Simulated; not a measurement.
antifluorite-structured Th2Te

Level of theory: DFT, PBEsol, scalar-relativistic, no spin polarisation; plane waves to 420 eV with PAW datasets, 8×8×8 k-mesh, Gaussian smearing of 0.05 eV; PAW files: the program's generated set soft_2.

```
CELL_PARAMETERS angstrom
0.00000 3.67132 3.67132
3.67132 0.00000 3.67132
3.67132 3.67132 0.00000
ATOMIC_POSITIONS crystal
Th 0.25000 0.25000 0.25000
Th 0.75000 0.75000 0.75000
Te 0.00000 0.00000 0.00000
```

The start was a prototype's sites filled with these elements, not a measured cell.

The cell has space group Fm-3m (read at 0.01 Å). In it the stress is -0.08, -0.08, -0.08, 0.00, 0.00, 0.00 GPa and the largest force component 0.000 eV/Å. Each change below starts from this cell, without further relaxation. Stress is in GPa, positive in compression, in the order xx, yy, zz, yz, xz, xy; energies are counted from the cell above and are free energies with the smearing's entropy, which match forces and stress in a metal.

Question: What happens when atom 2 (Th) is moved by 0.08 Å along x?

Answer: The energy changes by 21.8 meV per cell, and the force on it along the shift is -0.543 eV/Å (−F/u = 6.79 eV/Å²). Stress: 0.04, 0.02, 0.02, 0.63, 0.00, 0.00.
| atom | Fx (eV/Å) | Fy | Fz |
| --- | --- | --- | --- |
| Th1 | 0.314 | 0.000 | 0.000 |
| Th2 | -0.543 | 0.000 | 0.000 |
| Te3 | 0.229 | 0.000 | 0.000 |
In a harmonic crystal the energy would rise by −½F·u = ½ × 6.79 × 0.08² eV = 21.7 meV, which matches.

Question: What stress follows from an engineering strain of 3 % in xz, atoms carried along?

Answer: -0.04, 0.00, -0.04, 0.00, -0.50, 0.00 GPa; the energy changes by 4.5 meV per cell.
```
atom  Fx (eV/Å)      Fy     Fz
 Th1      0.000  -0.145  0.000
 Th2      0.000   0.145  0.000
 Te3      0.000   0.000  0.000
```
The change of the stress over the strain gives a clamped-atom stiffness of about 16.8 GPa for this component.
In a harmonic crystal the energy would rise by V(½Cε² − σ₀ε), with σ₀ the stress of the unstrained cell, = 4.7 meV, which matches.

Scalar-relativistic only: spin–orbit splittings of the heavy atoms' levels are missing.

Timing: 3 timed runs behind this (PBEsol single point; inputs of 3 atoms) took 4.1 to 8.8 s of wall time each, on 4 threads of Arm Neoverse V1. Launch command: `dft run input.yaml --threads 4 --pin off --max-ram 4096MiB --backend cpu --events-out ev --progress --plain --runs-dir out`. The hosts were shared, so the times are rough. The program was a development build.
